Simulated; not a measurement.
## Structure optimisation: scandium, simple cubic

Theory: DFT, PBEsol, plane waves (420 eV) with PAW, scalar-relativistic. (PAW data from PBE, frozen cores regenerated.)

k-point mesh 10×10×10, Fermi-Dirac smearing 0.1 eV, no spin polarisation. Cell and atoms relax.

Starting structure:

```
CELL_PARAMETERS angstrom
3.00008 0.00000 0.00000
0.00000 3.00008 0.00000
0.00000 0.00000 3.00008
ATOMIC_POSITIONS crystal
Sc 0.00000 0.00000 0.00000
```

Q: The pressure at the start is -2.7 GPa. By how much does the volume change?

A: From 27.00 to 24.85 Å³ per atom, -8.0 %. The final cell has a = 2.918 Å.

Q: How much energy does the relaxation gain?

A: 18.9 meV per atom.

Path of the relaxation (the plane waves are chosen anew near the end, which can shift the energy a little):

| step | E − E(final) (meV/atom) | V (Å³/atom) | P (GPa) | max force (eV/Å) |
| --- | --- | --- | --- | --- |
| 0 | 18.89 | 27.002 | -2.70 | 0.000 |
| 1 | 0.36 | 25.204 | -0.48 | 0.000 |
| 2 | -0.16 | 24.852 | 0.04 | 0.000 |
| 3 | 0.00 | 24.852 | 0.04 | 0.000 |

Cost: the PBEsol relaxation behind this needed 1.7 s of wall time on 2 threads of Arm Neoverse V2. The host was shared with other jobs. The program was a development build.
